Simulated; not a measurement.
**Ti, A15: geometry optimisation**

These are results of DFT, PBE, plane waves (420 eV) with PAW, scalar-relativistic, not measurements.

k-point mesh 5×5×5, Fermi-Dirac smearing 0.1 eV, no spin polarisation. Cell and atoms relax.

Starting structure:

```
CELL_PARAMETERS angstrom
5.20809 0.00000 0.00000
0.00000 5.20809 0.00000
0.00000 0.00000 5.20809
ATOMIC_POSITIONS crystal
Ti 0.00000 0.00000 0.00000
Ti 0.50000 0.50000 0.50000
Ti 0.25000 0.00000 0.50000
Ti 0.75000 0.00000 0.50000
Ti 0.50000 0.25000 0.00000
Ti 0.50000 0.75000 0.00000
Ti 0.00000 0.50000 0.25000
Ti 0.00000 0.50000 0.75000
```

What cell does the relaxation end in?

Pm-3n with a = 5.194 Å; 17.52 Å³ per atom against 17.66 at the start (-0.8 %).

How much energy does the relaxation gain?

0.4 meV per atom.

Path of the relaxation (the plane waves are chosen anew near the end, which can shift the energy a little):

```tsv
step	E − E(final) (meV/atom)	V (Å³/atom)	P (GPa)	max force (eV/Å)
0	0.36	17.658	-0.80	0.000
1	-0.01	17.517	-0.01	0.000
2	0.00	17.517	-0.01	0.000
```

The PBE relaxation behind this (8 atoms in its input) needed 22 s (wall time) on 2 threads (processor not recorded). The program was a development build.
